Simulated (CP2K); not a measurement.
**PBE/SZV on ZnCdTe2: a test of settings**

Which settings matter? One reference run, then one change at a time; some changes are unwise on purpose.

Program: CP2K 2026.2. Level of theory: PBE/SZV, atoms fixed, no spin polarisation. These are calculated values, not measurements.

### Step 1. The system as given

Symmetry: P-4m2, No. 115, tetragonal system. Conventional cell: a = 4.464 Å, b = 4.464 Å, c = 6.382 Å, α = 90.00°, β = 90.00°, γ = 90.00°. Around Zn (site symmetry -4m2) lie 4 Te at 2.67 Å. Te (site symmetry 2mm) has 2 Zn at 2.67 Å and 2 Cd at 2.82 Å as nearest neighbours. Cd (site symmetry -4m2) is surrounded by 4 Te at 2.82 Å.

As a file:

```
Zn Te Cd
1.0
     4.46400    0.00000    0.00000
     0.00000    4.46400    0.00000
     0.00000    0.00000    6.38205
Zn Te Cd
1 2 1
Direct
  0.00000 0.00000 0.00000
  0.00000 0.50000 0.22976
  0.50000 0.00000 0.77024
  0.50000 0.50000 0.50000
```

The structure type (ordered alloy on zincblende lattice) is imposed and need not be the compound's stable one.

### Step 2. The reference run

A small atomic basis brings errors of its own in gap and pressure, and the grid adds noise to the pressure.

run.inp reads:

```
&GLOBAL
 PROJECT run
 RUN_TYPE ENERGY_FORCE
 PRINT_LEVEL LOW
&END GLOBAL
&FORCE_EVAL
 METHOD QS
 STRESS_TENSOR ANALYTICAL
 &DFT
  BASIS_SET_FILE_NAME BASIS_MOLOPT
  POTENTIAL_FILE_NAME GTH_POTENTIALS
  &QS
   EXTRAPOLATION USE_GUESS
  &END QS
  &MGRID
   CUTOFF 500
   REL_CUTOFF 50
  &END MGRID
  &XC
   &XC_FUNCTIONAL PBE
   &END XC_FUNCTIONAL
  &END XC
  &KPOINTS
   SCHEME MONKHORST-PACK 5 5 3
   SYMMETRY F
   FULL_GRID F
  &END KPOINTS
  &SCF
   ADDED_MOS 10
   EPS_SCF 1e-6
   MAX_SCF 80
   &DIAGONALIZATION
   &END DIAGONALIZATION
   &MIXING
    METHOD BROYDEN_MIXING
    ALPHA 0.3
   &END MIXING
   &SMEAR
    METHOD FERMI_DIRAC
    ELECTRONIC_TEMPERATURE [K] 232
   &END SMEAR
   &PRINT
    &ITERATION_INFO
    &END ITERATION_INFO
   &END PRINT
  &END SCF
  &PRINT
   &BAND_STRUCTURE
    FILE_NAME bands.bs
    ADDED_MOS 6
    &KPOINT_SET
     UNITS B_VECTOR
     SPECIAL_POINT 0.00000000 0.00000000 0.00000000
     NPOINTS 0
    &END KPOINT_SET
    &KPOINT_SET
     UNITS B_VECTOR
     SPECIAL_POINT 0.00000000 0.50000000 0.00000000
     NPOINTS 0
    &END KPOINT_SET
    &KPOINT_SET
     UNITS B_VECTOR
     SPECIAL_POINT 0.50000000 0.50000000 0.00000000
     NPOINTS 0
    &END KPOINT_SET
    &KPOINT_SET
     UNITS B_VECTOR
     SPECIAL_POINT 0.00000000 0.00000000 0.50000000
     NPOINTS 0
    &END KPOINT_SET
    &KPOINT_SET
     UNITS B_VECTOR
     SPECIAL_POINT 0.00000000 0.50000000 0.50000000
     NPOINTS 0
    &END KPOINT_SET
    &KPOINT_SET
     UNITS B_VECTOR
     SPECIAL_POINT 0.50000000 0.50000000 0.50000000
     NPOINTS 0
    &END KPOINT_SET
   &END BAND_STRUCTURE
  &END PRINT
 &END DFT
 &SUBSYS
  &CELL
   A 4.46400384 0.00000000 0.00000000
   B 0.00000000 4.46400384 0.00000000
   C -0.00000000 0.00000000 6.38204999
  &END CELL
  &COORD
   SCALED
   Zn 0.00000000 0.00000000 -0.00000000
   Te 0.00000000 0.50000000 0.22976069
   Cd 0.50000000 0.50000000 0.50000000
   Te 0.50000000 0.00000000 0.77023931
  &END COORD
  &KIND Zn
   BASIS_SET SZV-MOLOPT-SR-GTH
   POTENTIAL GTH-PBE
  &END KIND
  &KIND Te
   BASIS_SET SZV-MOLOPT-SR-GTH
   POTENTIAL GTH-PBE
  &END KIND
  &KIND Cd
   BASIS_SET SZV-MOLOPT-SR-GTH
   POTENTIAL GTH-PBE
  &END KIND
 &END SUBSYS
 &PRINT
  &STRESS_TENSOR
  &END STRESS_TENSOR
  &FORCES
  &END FORCES
 &END PRINT
&END FORCE_EVAL
```

On the command line:

```bash
$ cp2k.psmp -i run.inp
```

The log of the run, shortened:

```text
[...]
 CP2K| version string:                                       CP2K version 2026.2
[...]
                             - Atoms:                                          4
[...]
                             - Spherical basis functions:                     26
[...]
 Number of electrons:                                                         36
[...]
     1 NoMix/Diag. 0.30E+00    0.3     1.46096099      -122.9949637604 -1.23E+02
[...]
    12 Broy./Diag. 0.30E+00    0.3     0.00000048      -122.9477749494  1.11E-06
  *** SCF run converged in    12 steps ***
[...]
  Overlap energy of the core charge distribution:               0.00000000407993
  Self energy of the core charge distribution:               -188.83101355700214
  Core Hamiltonian energy:                                     57.20522848314724
  Hartree energy:                                              28.03652933396228
  Exchange-correlation energy:                                -19.35851921358719
  Electronic entropic energy:                                  -0.00000000000000
  Fermi energy:                                                 0.14133534561658
  Total energy:                                              -122.94777494939987
  Total energy (extrapolated to T->0):                       -122.94777494939987
[...]
 ENERGY| Total FORCE_EVAL ( QS ) energy [hartree]           -122.947771830691337
 FORCES| Atomic forces [hartree/bohr]
 FORCES|   Atom     x               y               z               |f|
 FORCES|      1  1.64817927E-08  1.60733108E-08  1.17735396E-08   2.58576303E-08
 FORCES|      2  6.10730584E-11 -2.10093786E-11 -1.48528094E-03   1.48528094E-03
 FORCES|      3  3.93656750E-09  4.45440450E-09  1.93963308E-07   1.94054382E-07
 FORCES|      4 -6.64815003E-11  4.27131477E-12  1.48508506E-03   1.48508506E-03
 FORCES| Sum     2.04129518E-08  2.05109773E-08  9.84873976E-09
 FORCES| Total atomic force                                       3.05677357E-08
 STRESS| Analytical stress tensor [bar]
 STRESS|                        x                   y                   z
 STRESS|      x        3.43159462560E+04   2.95659261126E-03   1.96727667365E-03
 STRESS|      y        2.95659261126E-03   3.43155423216E+04   9.09142753427E-04
 STRESS|      z        1.96727667365E-03   9.09142753427E-04   3.50116056870E+04
 STRESS| 1/3 Trace                                             3.45476980882E+04
 STRESS| Determinant                                           4.12286272243E+13
[...]
```

Wall time 4.6 s (2 threads of Arm Neoverse V1, shared host); peak memory 0.34 GiB.

Gap 1.32 eV; pressure 3.5 GPa.

### Step 3. Change: ELECTRONIC_TEMPERATURE = 1000

Edit run.inp of step 2 so:

```diff
@@ -39,3 +39,3 @@
     METHOD FERMI_DIRAC
-    ELECTRONIC_TEMPERATURE [K] 232
+    ELECTRONIC_TEMPERATURE [K] 1000
    &END SMEAR
```

On the command line:

```bash
$ cp2k.psmp -i run.inp
```

The log of the run, shortened:

```text
[...]
 CP2K| version string:                                       CP2K version 2026.2
[...]
                             - Atoms:                                          4
[...]
                             - Spherical basis functions:                     26
[...]
 Number of electrons:                                                         36
[...]
     1 NoMix/Diag. 0.30E+00    0.3     1.46095539      -122.9949637604 -1.23E+02
[...]
    12 Broy./Diag. 0.30E+00    0.3     0.00000048      -122.9477750757  1.10E-06
  *** SCF run converged in    12 steps ***
[...]
  Overlap energy of the core charge distribution:               0.00000000407993
  Self energy of the core charge distribution:               -188.83101355700214
  Core Hamiltonian energy:                                     57.20522772562275
  Hartree energy:                                              28.03653021566164
  Exchange-correlation energy:                                -19.35851821310399
  Electronic entropic energy:                                  -0.00000125092232
  Fermi energy:                                                 0.14606306478509
  Total energy:                                              -122.94777507565965
  Total energy (extrapolated to T->0):                       -122.94777445019849
[...]
 ENERGY| Total FORCE_EVAL ( QS ) energy [hartree]           -122.947771969930855
 FORCES| Atomic forces [hartree/bohr]
 FORCES|   Atom     x               y               z               |f|
 FORCES|      1  1.64817865E-08  1.60733036E-08  1.17735280E-08   2.58576166E-08
 FORCES|      2  6.10726461E-11 -2.10103312E-11 -1.48538665E-03   1.48538665E-03
 FORCES|      3  3.93656455E-09  4.45440100E-09  1.93963635E-07   1.94054709E-07
 FORCES|      4 -6.64813431E-11  4.27162113E-12  1.48519076E-03   1.48519076E-03
 FORCES| Sum     2.04129423E-08  2.05109659E-08  9.84868362E-09
 FORCES| Total atomic force                                       3.05677037E-08
[...]
```

It took 4.6 s on 2 threads of Arm Neoverse V1, shared host; peak memory 0.34 GiB.

Against the reference run the gap moves by 0.00 eV and the energy by 0.0 meV/atom.

### Step 4. Change: XC_FUNCTIONAL = BP

Edit run.inp of step 3 so:

```diff
@@ -19,3 +19,3 @@
   &XC
-   &XC_FUNCTIONAL PBE
+   &XC_FUNCTIONAL BP
    &END XC_FUNCTIONAL
@@ -39,3 +39,3 @@
     METHOD FERMI_DIRAC
-    ELECTRONIC_TEMPERATURE [K] 1000
+    ELECTRONIC_TEMPERATURE [K] 232
    &END SMEAR
```

On the command line:

```bash
$ cp2k.psmp -i run.inp
```

The log of the run, shortened:

```text
[...]
 CP2K| version string:                                       CP2K version 2026.2
[...]
                             - Atoms:                                          4
[...]
                             - Spherical basis functions:                     26
[...]
 Number of electrons:                                                         36
[...]
     1 NoMix/Diag. 0.30E+00    0.2     1.45184481      -123.1664291785 -1.23E+02
[...]
    12 Broy./Diag. 0.30E+00    0.3     0.00000041      -123.1152021937  1.63E-06
  *** SCF run converged in    12 steps ***
[...]
  Overlap energy of the core charge distribution:               0.00000000407993
  Self energy of the core charge distribution:               -188.83101355700214
  Core Hamiltonian energy:                                     57.20920571307126
  Hartree energy:                                              28.03351124533544
  Exchange-correlation energy:                                -19.52690559922768
  Electronic entropic energy:                                  -0.00000000000000
  Fermi energy:                                                 0.13685861479564
  Total energy:                                              -123.11520219374317
  Total energy (extrapolated to T->0):                       -123.11520219374317
[...]
 ENERGY| Total FORCE_EVAL ( QS ) energy [hartree]           -123.115198431760547
 FORCES| Atomic forces [hartree/bohr]
 FORCES|   Atom     x               y               z               |f|
 FORCES|      1  1.67415180E-08  1.63164554E-08  1.15388718E-08   2.60701113E-08
 FORCES|      2  6.35502922E-11 -1.90574069E-11 -1.39170841E-03   1.39170841E-03
 FORCES|      3  4.04249806E-09  4.54307711E-09  1.93968577E-07   1.94063881E-07
 FORCES|      4 -6.40401777E-11  1.02158370E-11  1.39151227E-03   1.39151227E-03
 FORCES| Sum     2.07835262E-08  2.08506909E-08  9.36486761E-09
 FORCES| Total atomic force                                       3.08934785E-08
[...]
```

It took 4.3 s on 2 threads of Arm Neoverse V1, shared host; peak memory 0.35 GiB.

Totals of another method or basis aren't compared here.

### Step 5. Change: EPS_SCF = 1e-4

Edit run.inp of step 4 so:

```diff
@@ -19,3 +19,3 @@
   &XC
-   &XC_FUNCTIONAL BP
+   &XC_FUNCTIONAL PBE
    &END XC_FUNCTIONAL
@@ -29,3 +29,3 @@
    ADDED_MOS 10
-   EPS_SCF 1e-6
+   EPS_SCF 1e-4
    MAX_SCF 80
```

On the command line:

```bash
$ cp2k.psmp -i run.inp
```

The log of the run, shortened:

```text
[...]
 CP2K| version string:                                       CP2K version 2026.2
[...]
                             - Atoms:                                          4
[...]
                             - Spherical basis functions:                     26
[...]
 Number of electrons:                                                         36
[...]
     1 NoMix/Diag. 0.30E+00    0.3     1.46096099      -122.9949637604 -1.23E+02
[...]
     7 Broy./Diag. 0.30E+00    0.3     0.00005966      -122.9480738601 -1.47E-04
  *** SCF run converged in     7 steps ***
[...]
  Overlap energy of the core charge distribution:               0.00000000407993
  Self energy of the core charge distribution:               -188.83101355700214
  Core Hamiltonian energy:                                     57.20507920125469
  Hartree energy:                                              28.03650774437942
  Exchange-correlation energy:                                -19.35864725285403
  Electronic entropic energy:                                  -0.00000000000000
  Fermi energy:                                                 0.14135559273585
  Total energy:                                              -122.94807386014213
  Total energy (extrapolated to T->0):                       -122.94807386014213
[...]
 ENERGY| Total FORCE_EVAL ( QS ) energy [hartree]           -122.947771818321087
 FORCES| Atomic forces [hartree/bohr]
 FORCES|   Atom     x               y               z               |f|
 FORCES|      1  1.64827566E-08  1.60742698E-08  1.18384644E-08   2.58884657E-08
 FORCES|      2  6.10683129E-11 -2.10198447E-11 -1.49554905E-03   1.49554905E-03
 FORCES|      3  3.93605949E-09  4.45391199E-09  1.93922577E-07   1.94013648E-07
 FORCES|      4 -6.64904334E-11  4.26918292E-12  1.49535314E-03   1.49535314E-03
 FORCES| Sum     2.04133939E-08  2.05114312E-08  9.84990266E-09
 FORCES| Total atomic force                                       3.05687102E-08
[...]
```

It took 3.1 s on 2 threads of Arm Neoverse V1, shared host; peak memory 0.34 GiB.

Against the reference run the gap moves by 0.00 eV and the energy by 0.0 meV/atom.

### Step 6. Change: XC_FUNCTIONAL = PADE

Edit run.inp of step 5 so:

```diff
@@ -19,3 +19,3 @@
   &XC
-   &XC_FUNCTIONAL PBE
+   &XC_FUNCTIONAL PADE
    &END XC_FUNCTIONAL
@@ -29,3 +29,3 @@
    ADDED_MOS 10
-   EPS_SCF 1e-4
+   EPS_SCF 1e-6
    MAX_SCF 80
```

On the command line:

```bash
$ cp2k.psmp -i run.inp
```

The log of the run, shortened:

```text
[...]
 CP2K| version string:                                       CP2K version 2026.2
[...]
                             - Atoms:                                          4
[...]
                             - Spherical basis functions:                     26
[...]
 Number of electrons:                                                         36
[...]
     1 NoMix/Diag. 0.30E+00    0.2     1.39350313      -122.6194545312 -1.23E+02
[...]
    14 Broy./Diag. 0.30E+00    0.2     0.00000054      -122.5741725761  1.59E-06
  *** SCF run converged in    14 steps ***
[...]
  Overlap energy of the core charge distribution:               0.00000000407993
  Self energy of the core charge distribution:               -188.83101355700214
  Core Hamiltonian energy:                                     57.09332256141128
  Hartree energy:                                              28.12675778238994
  Exchange-correlation energy:                                -18.96323936702818
  Electronic entropic energy:                                  -0.00000000000004
  Fermi energy:                                                 0.14215165057754
  Total energy:                                              -122.57417257614921
  Total energy (extrapolated to T->0):                       -122.57417257614919
[...]
 ENERGY| Total FORCE_EVAL ( QS ) energy [hartree]           -122.574171392953474
 FORCES| Atomic forces [hartree/bohr]
 FORCES|   Atom     x               y               z               |f|
 FORCES|      1  1.69311118E-08  1.64625152E-08  1.14405445E-08   2.62404842E-08
 FORCES|      2  6.00255486E-11 -1.94464717E-11 -1.41160310E-03   1.41160310E-03
 FORCES|      3  4.13022773E-09  4.65846696E-09  1.99226174E-07   1.99323427E-07
 FORCES|      4 -6.54541313E-11  7.00801357E-12  1.41140246E-03   1.41140246E-03
 FORCES| Sum     2.10559110E-08  2.11085437E-08  1.00310177E-08
 FORCES| Total atomic force                                       3.14570075E-08
[...]
```

Run time: 4.1 s. Hardware: 2 threads of Arm Neoverse V1, shared host; peak memory 0.33 GiB.

Totals of another method or basis aren't compared here.

### Step 7. Change: ALPHA = 0.6

Edit run.inp of step 6 so:

```diff
@@ -19,3 +19,3 @@
   &XC
-   &XC_FUNCTIONAL PADE
+   &XC_FUNCTIONAL PBE
    &END XC_FUNCTIONAL
@@ -35,3 +35,3 @@
     METHOD BROYDEN_MIXING
-    ALPHA 0.3
+    ALPHA 0.6
    &END MIXING
```

On the command line:

```bash
$ cp2k.psmp -i run.inp
```

The log of the run, shortened:

```text
[...]
 CP2K| version string:                                       CP2K version 2026.2
[...]
                             - Atoms:                                          4
[...]
                             - Spherical basis functions:                     26
[...]
 Number of electrons:                                                         36
[...]
     1 NoMix/Diag. 0.60E+00    0.3     1.46096099      -122.9949637604 -1.23E+02
[...]
     8 Broy./Diag. 0.60E+00    0.3     0.00000097      -122.9477695311 -5.04E-07
  *** SCF run converged in     8 steps ***
[...]
  Overlap energy of the core charge distribution:               0.00000000407993
  Self energy of the core charge distribution:               -188.83101355700214
  Core Hamiltonian energy:                                     57.20522884369377
  Hartree energy:                                              28.03653396203615
  Exchange-correlation energy:                                -19.35851878386016
  Electronic entropic energy:                                  -0.00000000000000
  Fermi energy:                                                 0.14133528556517
  Total energy:                                              -122.94776953105243
  Total energy (extrapolated to T->0):                       -122.94776953105243
[...]
 ENERGY| Total FORCE_EVAL ( QS ) energy [hartree]           -122.947771830691380
 FORCES| Atomic forces [hartree/bohr]
 FORCES|   Atom     x               y               z               |f|
 FORCES|      1  1.64817947E-08  1.60733118E-08  1.17751158E-08   2.58583500E-08
 FORCES|      2  6.10729239E-11 -2.10091347E-11 -1.48528706E-03   1.48528706E-03
 FORCES|      3  3.93656812E-09  4.45440518E-09  1.93961905E-07   1.94052980E-07
 FORCES|      4 -6.64809746E-11  4.27189242E-12  1.48509117E-03   1.48509117E-03
 FORCES| Sum     2.04129548E-08  2.05109798E-08  9.84873669E-09
 FORCES| Total atomic force                                       3.05677384E-08
[...]
```

Wall time 3.4 s (2 threads of Arm Neoverse V1, shared host); peak memory 0.34 GiB.

Against the reference run the gap moves by 0.00 eV and the energy by 0.0 meV/atom.

### Step 8. Change: REL_CUTOFF = 10

Edit run.inp of step 7 so:

```diff
@@ -16,3 +16,3 @@
    CUTOFF 500
-   REL_CUTOFF 50
+   REL_CUTOFF 10
   &END MGRID
@@ -35,3 +35,3 @@
     METHOD BROYDEN_MIXING
-    ALPHA 0.6
+    ALPHA 0.3
    &END MIXING
```

On the command line:

```bash
$ cp2k.psmp -i run.inp
```

The log of the run, shortened:

```text
[...]
 CP2K| version string:                                       CP2K version 2026.2
[...]
                             - Atoms:                                          4
[...]
                             - Spherical basis functions:                     26
[...]
 Number of electrons:                                                         36
[...]
     1 NoMix/Diag. 0.30E+00    0.2     1.46355160      -123.0398831552 -1.23E+02
[...]
    11 Broy./Diag. 0.30E+00    0.3     0.00000061      -122.9953829617 -1.84E-07
  *** SCF run converged in    11 steps ***
[...]
  Overlap energy of the core charge distribution:               0.00000000407993
  Self energy of the core charge distribution:               -188.83101355700214
  Core Hamiltonian energy:                                     57.20642206775647
  Hartree energy:                                              28.00027457580824
  Exchange-correlation energy:                                -19.37106605236398
  Electronic entropic energy:                                  -0.00000000000000
  Fermi energy:                                                 0.14090059045703
  Total energy:                                              -122.99538296172146
  Total energy (extrapolated to T->0):                       -122.99538296172146
[...]
 ENERGY| Total FORCE_EVAL ( QS ) energy [hartree]           -122.995381523688195
 FORCES| Atomic forces [hartree/bohr]
 FORCES|   Atom     x               y               z               |f|
 FORCES|      1  1.01522190E-03 -1.01521808E-03  1.32733028E-10   1.43573788E-03
 FORCES|      2  4.15299411E-06 -3.78278773E-05 -9.60999411E-04   9.61752600E-04
 FORCES|      3  7.10660984E-04 -7.10660828E-04  2.00986135E-07   1.00502631E-03
 FORCES|      4  3.78281171E-05 -4.15293738E-06  9.60802893E-04   9.61556245E-04
 FORCES| Sum     1.76786400E-03 -1.76785973E-03  4.60057815E-09
 FORCES| Total atomic force                                       2.50013422E-03
[...]
```

Wall time 3.7 s (2 threads of Arm Neoverse V1, shared host); peak memory 0.34 GiB.

Against the reference run the gap moves by -0.03 eV and the energy by -323.9 meV/atom.

### Step 9. Results

| change | ends | gap (eV) | energy (meV/atom) | pressure (GPa) | time |
| --- | --- | --- | --- | --- | --- |
| none | converged | 1.32 | 0 | 3.5 | 4.6 s |
| ELECTRONIC_TEMPERATURE = 1000 | converged | 0.00 | 0.0 | 0.0 | 4.6 s |
| XC_FUNCTIONAL = BP | converged | -0.05 | – | +0.4 | 4.3 s |
| EPS_SCF = 1e-4 | converged | 0.00 | 0.0 | 0.0 | 3.1 s |
| XC_FUNCTIONAL = PADE | converged | -0.26 | – | -2.7 | 4.1 s |
| ALPHA = 0.6 | converged | 0.00 | 0.0 | 0.0 | 3.4 s |
| REL_CUTOFF = 10 | converged | -0.03 | -323.9 | +6.1 | 3.7 s |

The first row holds values, the others changes from it. Keys are the program's: temperature in eV (tblite) or K (CP2K), cutoffs in Ry, CUTOFP in Å. Among the numerical settings, REL_CUTOFF = 10 moves the energy most (-323.9 meV/atom). The changed runs test settings; they are no properties of the crystal.
